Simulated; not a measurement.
BiF3 (D0_3) against Cu3Au (L1_2) in compounds of H

Computed with DFT PBE, scalar-relativistic, plane waves, PAW. Settings: cutoff 420 eV, Γ-centred meshes spaced at most about 0.3 Å⁻¹, and about 0.25 Å⁻¹ or finer for metals (2π included), Gaussian smearing. No spin polarisation.

Formation energies are uncorrected and refer to the elements' standard structures at the same level (H₂ as a molecule). The references include grey tin.

Temperature and zero-point effects are left out. Each compound was relaxed in the BiF3 (D0_3) type (Fm-3m, coordination in Al3H: H 8+6 from 2.7 Å) and in the Cu3Au (L1_2) type (Pm-3m, H 12 from 2.8 Å), counting Al atoms around H. ΔX is the difference between the highest and lowest Pauling electronegativity, and the ratio divides the covalent radius of the least electronegative element by that of the most electronegative one. No cell has a gap on its mesh.

```tsv
compound	source (BiF3 (D0_3) / Cu3Au (L1_2))	ΔX	radius ratio	ΔE_f BiF3 (D0_3) (eV/atom)	V BiF3 (D0_3) (Å³/atom)	V Cu3Au (L1_2) (Å³/atom)	E(Cu3Au (L1_2)) − E(BiF3 (D0_3)) (meV/atom)
Sn3H	invented / invented	0.24	4.48	0.43	23.1	23.1	75
Ga3H	invented / invented	0.39	3.94	0.36	15.4	15.7	47
Zn3H	invented / invented	0.55	3.94	0.47	13.5	13.6	14
Al3H	?	0.59	3.90	0.42	14.7	14.8	?
Ca3H	invented / invented	1.20	5.68	0.56	35.7	34.3	-70
Na3H	invented / invented	1.27	5.35	0.36	26.8	26.3	-103
```

Question: Fit the last column against ΔX and estimate it for Al3H. Which type does it prefer?

Answer: Over the 5 rows the mean ΔX is 0.7300 and the mean difference is -7.4 meV/atom. The sums of products of deviations are S_xx = 0.9006 and S_xy = -143.8, so the slope is -143.8/0.9006 = -159.7 (r = -0.99, rms misfit 8 meV/atom). At 0.59 the line gives -7.4 + (-159.7) × (0.59 − 0.7300) = 15 meV/atom. The computed value is 67 meV/atom, so the line is off by -52 meV/atom, more than the largest miss among the fitted rows (12 meV/atom), so the trend is a weak guide for this row. Series like this were kept mostly where the rows, the open one included, follow a line; many others don't. Of the two, Al3H is lower in the BiF3 (D0_3) type. Its cells: invented / invented. The BiF3 (D0_3) type is lower in Sn3H, Ga3H, Zn3H and Al3H. The Cu3Au (L1_2) type is lower in Ca3H and Na3H. Among the forms computed, another lies lower than both in Sn3H (P-6m2, 4 atoms, invented, 131 meV/atom below the better), Ga3H (P6_3/mmc, 8 atoms, invented, 89 meV/atom below the better), Zn3H (A15 type, Pm-3n, invented, 30 meV/atom below the better), Al3H (Pmmn, 8 atoms, invented, 255 meV/atom below the better) and Ca3H (P6_3/mmc, 8 atoms, invented, 401 meV/atom below the better). The column was chosen because the rows follow it; it is a trend within the family, not a law.

For metals, differences of a few meV/atom aren't resolved. With hydrogen, zero-point motion can shift formation energies by some tens of meV/atom. A cell with a positive formation energy lies above its elements, though another form of the compound may be stable. Cells held in a type by symmetry can be saddle points.

In counts of neighbours, a plus sign parts nearer from farther groups; the shortest distance is added where it exceeds 1.18 times the sum of covalent radii. Some structure types and database cells were kept out of the candidates from the start, so a known form may be missing.
